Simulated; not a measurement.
The system is BaCu.

```
Ba Cu
1.0
     0.00000    2.98757    2.98757
     2.98757    0.00000    2.98757
     2.98757    2.98757    0.00000
Ba Cu
1 1
Direct
  0.00000 0.00000 0.00000
  0.50000 0.50000 0.50000
```

The cell was built by a generator and needn't be a form met in nature.

Base run:

| Quantity | Value |
| --- | --- |
| Program | unnamed code |
| Functional | BLYP |
| Potentials or basis | built-in PAW |
| Cutoff | 420 eV (not typed: the program's choice for these potentials) |
| k mesh | 8 × 8 × 8 |
| Occupations | fermi-dirac, width 0.05 eV |
| Spin | no spin polarisation |

Its results: band gap on the k mesh none (metal or under the smearing width); pressure 14.0 GPa.

Problem. The run is repeated on the same cell with these changes: functional from BLYP to r2SCAN; cutoff from 420 eV (not typed: the program's choice for these potentials) to 500 eV (not typed: the program's choice for these potentials). What comes out?

Solution. Band gap on the k mesh none (metal or under the smearing width); pressure 10.6 GPa.

Caveats: spin-orbit coupling is left out, which moves the levels of the heavy elements; the PAW data sets come from PBE, with cores solved anew for the run's functional, which leaves a small shift of forces and pressure.

Wall-clock times with 2 atoms in the input: BLYP band structure, 3.8 s; r2SCAN band structure, 6.5 s. They ran on 2 threads of Arm Neoverse V2. Launch command: `dft run input.yaml --threads 2 --pin off --max-ram 5632MiB --backend cpu --events-out ev --progress --plain --runs-dir out`. This isn't a like-for-like benchmark. The hosts were shared, so the times are rough. The program was a development build.
